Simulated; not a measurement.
Polymorphs of Cd3Ga2O

Computed with an electronic-structure code, DFT PBE, scalar-relativistic, plane waves, PAW. All cells share a 420 eV cutoff and Γ-centred k meshes spaced at most about 0.3 Å⁻¹ (about 0.25 or finer for metals, 2π included). No spin polarisation.

Energies over the elements count from the elements' standard structures at the same level (O₂ as a molecule), with no fitted energy shifts.

All energies are static (0 K, no zero-point motion). Larger cells and other orderings weren't all tried, so the list isn't exhaustive.

Invented guesses were relaxed alike, and ends that match in structure were merged. ΔE counts from the first row. Coordination counts Cd or Ga atoms around O (for each partner element, those within 1.25 times its shortest distance or 1.15 times the sum of covalent radii, where it is the nearest in units of that sum or under 1.3; the shortest distance is added where it exceeds 1.18 times the sum of covalent radii). The ends were matched against large subsets of the Crystallography Open Database and the Materials Project, so a missing match doesn't prove that a structure is unreported.

```tsv
#	reached from	type and space group	atoms	Å³/atom	coordination	ΔE (meV/atom)	gap on mesh (eV)	in databases
1	MnCd2Te3 type (P3m1)	P3m1 (No. 156)	6	21.1	O 4	0	0.00	no match
2	Ce2NiGe3 type (P-6m2)	P-6m2 (No. 187)	6	19.2	O 5 from 2.8 Å	289	0.00	no match
3	random cell	P4/mmm (No. 123)	6	35.1	O 4 from 2.5 Å	479	0.00	no match
```

The lowest: Space group P3m1 (No. 156), trigonal, a = 3.389 Å, c = 12.752 Å. Cd on its first site has 1 Ga at 2.67 Å, 3 Ga at 2.90 Å and 6 Cd at 3.39 Å; around Cd on its second site lie 3 O at 2.22 Å and 1 Ga at 2.67 Å; around Cd on its third site lie 1 O at 2.14 Å and 3 Ga at 2.86 Å; around Ga on its first site lie 1 Cd at 2.67 Å, 3 Cd at 2.86 Å and 6 Ga at 3.39 Å; O has 4 Cd at 2.14–2.22 Å; 1 more site not described. Its energy over the elements is −0.21 eV/atom. Whether it is stable depends on the other phases of the system, which aren't compared here. An observed structure of this formula, if there is one, may be missing.

Space group P3m1 (No. 156). a = 3.389 Å, b = 3.389 Å, c = 12.752 Å, α = 90.00°, β = 90.00°, γ = 120.00°
```
atom  site  symmetry       x       y       z
  Cd    1a       3m.  0.0000  0.0000  0.2213
  Cd    1c       3m.  0.6667  0.3333  0.5985
  Cd    1b       3m.  0.3333  0.6667  0.8483
  Ga    1a       3m.  0.0000  0.0000  0.0122
  Ga    1c       3m.  0.6667  0.3333  0.3895
   O    1b       3m.  0.3333  0.6667  0.6803
```

The second: Space group P-6m2 (No. 187), hexagonal, a = 4.764 Å, c = 5.868 Å. Cd on its first site is surrounded by 3 Cd at 2.75 Å, 2 O at 2.93 Å and 6 Ga at 3.16 Å; Cd on its second site is surrounded by 3 O at 2.75 Å, 2 Cd at 2.93 Å and 6 Ga at 3.07 Å; around Ga lie 1 Ga at 2.74 Å, 9 Cd at 3.07–3.16 Å, 3 O at 3.07 Å and 1 Ga at 3.13 Å; O is surrounded by 3 Cd at 2.75 Å, 2 Cd at 2.93 Å and 6 Ga at 3.07 Å; 1 more site not described. Counting Cd or Ga atoms around O, the first has O 4 and the second has O 5 from 2.8 Å. Cells relaxed within their symmetry can be saddle points. Some types were kept out of the candidates beforehand, so the set may lack a known form.
